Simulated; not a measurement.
Method: DFT PBE, scalar-relativistic, plane waves, PAW. Settings: cutoff 420 eV, Γ-centred meshes spaced at most about 0.3 Å⁻¹, and about 0.25 Å⁻¹ or finer for metals (2π included), Gaussian smearing. No spin polarisation.

All energies are static (0 K, no zero-point motion).

Compare these two cells of SnPtSe₃, each relaxed at this level.

A.

```
Sn Pt Se
1.0
     5.68644    0.00000    0.00000
    -2.84322    4.92460    0.00000
     0.00000    0.00000    5.15183
Sn Pt Se
1 1 3
Cartesian
  0.0000 0.0000 2.5759
  0.0000 0.0000 0.0000
  2.8432 0.0000 0.0000
  -1.4216 2.4623 0.0000
  1.4216 2.4623 0.0000
```

B.

```
Sn Pt Se
1.0
     5.64166    0.00000    0.00000
    -2.82083    4.88582    0.00000
     0.00000    0.00000   10.29045
Sn Pt Se
2 2 6
Direct
  0.00000 0.00000 0.00000
  0.00000 0.00000 0.50000
  0.33333 0.66667 0.75000
  0.66667 0.33333 0.25000
  0.16788 0.33576 0.25000
  0.83212 0.16788 0.75000
  0.66424 0.83212 0.25000
  0.83212 0.66424 0.75000
  0.16788 0.83212 0.25000
  0.33576 0.16788 0.75000
```

Task: Which form is favoured at zero pressure, and by what margin per atom?

Result: A is lower, by 15 meV/atom. A has space group P6/mmm (No. 191), 28.9 Å³/atom and no gap on its mesh; B has space group P6_3/mmc (No. 194), 28.4 Å³/atom and no gap. Counting Se atoms around Pt and Sn (those within 1.25 times the shortest such distance or 1.15 times the sum of covalent radii; the shortest distance is added where it is long for a bond), A has Sn 12 from 3.8 Å, Pt 6 and B has Sn 6, Pt 6. Even the lower one lies +0.32 eV/atom against the reference forms of the elements (uncorrected), so neither is stable at this level. In A, Sn has 2 Pt at 2.58 Å; Pt is surrounded by 2 Sn at 2.58 Å and 6 Se at 2.84 Å; Se has 4 Se at 2.84 Å and 2 Pt at 2.84 Å. In B, around Sn lie 6 Se at 3.05 Å; around Pt lie 6 Se at 2.82 Å; around Se lie 4 Se at 2.80–2.84 Å, 2 Pt at 2.82 Å and 2 Sn at 3.05 Å. Both come from invented guesses. The lowest form computed isn't among them: it has space group Cmmm (No. 65), 25.1 Å³/atom and lies 212 meV/atom below the best shown.

For metals, differences of a few meV/atom aren't resolved. These runs have no spin–orbit coupling, which can matter for Pt. Cells relaxed within their symmetry can be saddle points. Some structure types and database cells were kept out of the candidates from the start, so a known form may be missing.
